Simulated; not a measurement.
All numbers below come from DFT PBE, scalar-relativistic, plane waves, PAW. Each cell gets a short relaxation within its symmetry: 420 eV, a coarse mesh through Γ, smearing of 0.2 eV, at most 16 steps to 0.08 eV/Å and 0.8 GPa. No spin polarisation. Energies are free energies per atom, good to about 0.1 eV/atom between metallic cells, end volumes are rough, and groups of ends are read at 0.1 Å.

Two trial cells of Cu4Ru, not yet relaxed:

A.

Space group Cmmm (No. 65). a = 6.279 Å, b = 6.594 Å, c = 2.819 Å, α = 90.00°, β = 90.00°, γ = 90.00°
```csv
atom,site,symmetry,x,y,z
Cu,4j,m2m,0.5000,0.6894,0.5000
Cu,4g,2mm,0.2852,0.0000,0.0000
Ru,2a,mmm,0.0000,0.0000,0.0000
```

B.

Space group P-3m1 (No. 164). a = 2.591 Å, b = 2.591 Å, c = 31.730 Å, α = 90.00°, β = 90.00°, γ = 120.00°
```json
{"atom": "Cu", "site": "2d", "symmetry": "3m.", "x": "0.3333", "y": "0.6667", "z": "0.2667"}
{"atom": "Cu", "site": "2d", "symmetry": "3m.", "x": "0.6667", "y": "0.3333", "z": "0.3333"}
{"atom": "Cu", "site": "2d", "symmetry": "3m.", "x": "0.6667", "y": "0.3333", "z": "0.1333"}
{"atom": "Cu", "site": "2d", "symmetry": "3m.", "x": "0.3333", "y": "0.6667", "z": "0.4667"}
{"atom": "Cu", "site": "2c", "symmetry": "3m.", "x": "0.0000", "y": "0.0000", "z": "0.8000"}
{"atom": "Cu", "site": "2c", "symmetry": "3m.", "x": "0.0000", "y": "0.0000", "z": "0.6000"}
{"atom": "Ru", "site": "2d", "symmetry": "3m.", "x": "0.3333", "y": "0.6667", "z": "0.0667"}
{"atom": "Ru", "site": "1a", "symmetry": "-3m.", "x": "0.0000", "y": "0.0000", "z": "0.0000"}
```

Question: Does the order of the two change on relaxation?

Answer: As given, B is lower by 4.64 eV/atom. Relaxed, B is lower by 0.50 eV/atom, so the order holds. A goes from Cmmm at 11.7 Å³/atom to Cmmm at 14.8 Å³/atom and gains 4.16 eV/atom. B goes from P-3m1 at 12.3 Å³/atom to P-3m1 at 12.6 Å³/atom and gains 0.02 eV/atom. The closest pair in A goes from Cu–Ru at 1.79 Å to Cu–Cu and Ru–Ru at 2.43 Å. The closest pair in B goes from Cu–Ru, Cu–Cu and Ru–Ru at 2.59 Å to Cu–Cu at 2.57 Å. At the end: counting all near atoms (those within 1.25 times the shortest distance at each site), A has Cu 8, Ru 8 and B has Cu 12, Ru 12.

Time and hardware: two of the runs behind this (PBE cell relaxation; inputs of 5 to 15 atoms) needed 87 s of wall time each, on one thread of Arm Neoverse V2. Launch command: `dft run input.yaml --threads 1 --pin off --max-ram 2560MiB --backend cpu --events-out ev --progress --plain --runs-dir out`. The hosts were shared, so the times are rough. The program was a development build.
